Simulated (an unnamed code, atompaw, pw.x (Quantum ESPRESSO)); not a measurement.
**From atom to crystal: PAW (atompaw) potential for strontium (Sr)**

```json
{"Element": "Sr (Z = 38)", "Generator": "atompaw 4.2.0.5", "Type": "PAW", "Functional": "PBE", "Relativity": "scalar-relativistic", "Frozen core": "[Ar] 3d10", "Valence charge": "10", "Reference configuration": "4s2 4p6 4d0 5s2 5p0", "Partial waves": "4s (bound): rc 2.35 bohr; 5s (bound): rc 2.25 bohr; 4p (bound): rc 2.70 bohr; 5p (bound, empty): rc 2.70 bohr; 4d (bound, empty): rc 3.00 bohr; 4d channel at 2.15 Ry: rc 3.00 bohr", "Local potential": "troulliermartins scheme with l = 3 at -0.5 Ry, radius 2.10 bohr", "Core correction": "smooth core density matched at 2.95 bohr", "Augmentation charge": "besselshape compensation charge, radius 2.45 bohr; PAW radius 3.00 bohr; waves and projectors: custom polynom vanderbiltortho"}
```

Crystal test: bcc Sr in pw.x 7.5, no spin, 10³ k-points, Fermi–Dirac smearing 0.01 Ry, cutoffs 40/400 Ry. The reference is all-electron LAPW (unnamed code) with the same functional, mesh and smearing; V0 and B0 come from Birch–Murnaghan fits to the pressures at five volumes. Errors are pseudo minus all-electron; Δ is the rms difference of the E(V) curves that follow from these fits, minima aligned, over ±6 % about the mean V0. Mesh and smearing are coarse, so the numbers serve the comparison and aren't converged zero-temperature values; the lattice is a test structure that the element need not adopt.

```tsv
V (Å³/atom)	P all-electron (GPa)	P pseudo (GPa)
51.857	0.64	0.64
53.221	0.31	0.30
54.586	0.01	-0.00
55.951	-0.27	-0.27
57.315	-0.51	-0.52
```

All-electron: a0 = 4.780 Å (V0 = 54.61 Å³/atom), B0 = 11.4 GPa.

Pseudopotential: mean pressure error (GPa): -0.01; a0 (Å): 4.779; a0 error (%): -0.02; B0 error (%): +0.2; Δ (meV/atom): 0.1.

Q: At the middle volume, how do free energy and pressure move when the wave cutoff is lowered (ecutrho held at 400 Ry)?

A:

| cutoff (Ry) | shift of F (meV/atom) | shift of P (GPa) |
| --- | --- | --- |
| 18 | +14.3 | -0.25 |
| 24 | +3.5 | -0.00 |
| 32 | +0.4 | -0.01 |

The run at the middle volume (47 k-points, 6 iterations) took about 12 s on one core of a shared host (Intel(R) Xeon(R) Platinum 8488C, 192 threads, 744 GiB, load 68).
